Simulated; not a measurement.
**What relativity does to LuHg**

```xyz
2
Lattice="3.6531 0.0000 0.0000 0.0000 3.6531 0.0000 0.0000 0.0000 3.6531" Properties=species:S:1:pos:R:3 pbc="T T T"
Lu    1.8266    1.8266    1.8266
Hg    0.0000    0.0000    0.0000
```

The cell comes from a relaxation on PAW files under the same functional, begun from a database entry that needn't be the ground state.

All-electron LAPW under PBE, with a Γ-centred 11×11×11 k mesh, Fermi–Dirac smearing of 0.05 eV, no spin polarisation. The basis error target is 0.5 meV/atom. The same cell is solved at each level of relativity (Schrödinger's equation, the scalar-relativistic one, Dirac's), and each level may then relax the cell.

The elements are taken as Hg alpha-Hg, Lu hcp, each relaxed on PAW files under the same functional and computed by the same method as the compound; zero-point and thermal terms are left out. Formation energies keep the scalar-relativistic cells of compound and elements, so at the other levels neither side is at rest.

```csv
level,P at the cell (GPa),gap (eV),ΔE(formation) at the fixed cells (eV/atom),relaxed V (Å³/atom)
scalar-relativistic,0.00,0.00,-0.450,24.38
non-relativistic,?,0.00,-0.260,28.15
with spin–orbit coupling,-0.95,0.00,?,24.06
```

Question: What belongs in the row "non-relativistic", column "P at the cell (GPa)"?

Answer: 11.00.

Question: Give the missing entry: row "with spin–orbit coupling", column "ΔE(formation) at the fixed cells (eV/atom)".

Answer: -0.518.

Question: Does scalar relativity shrink or swell this crystal?

Answer: It shrinks it by 13.4 % in volume against the non-relativistic cell.

Question: How do the Löwdin populations move when relativity is switched off?

Answer: Lu 5d 2.52 → 2.65, Hg 6s 1.22 → 1.10, Hg 5d 9.83 → 9.89 electrons an atom. The projections hold only the shells that the free atoms fill, so charge of other character is partly counted to these shells and partly left out.

Time and hardware: 6 timed runs behind this (inputs of 2 atoms) needed 37 s to 12 min of wall time each (median 62 s), on one thread of Intel Xeon Platinum 8259CL (Skylake/Cascade Lake). Launch command: `dft run input.yaml --threads 1 --pin off --max-ram 2048MiB --backend cpu --events-out ev --progress --plain --runs-dir out`. The hosts were shared, and the program was a development build.
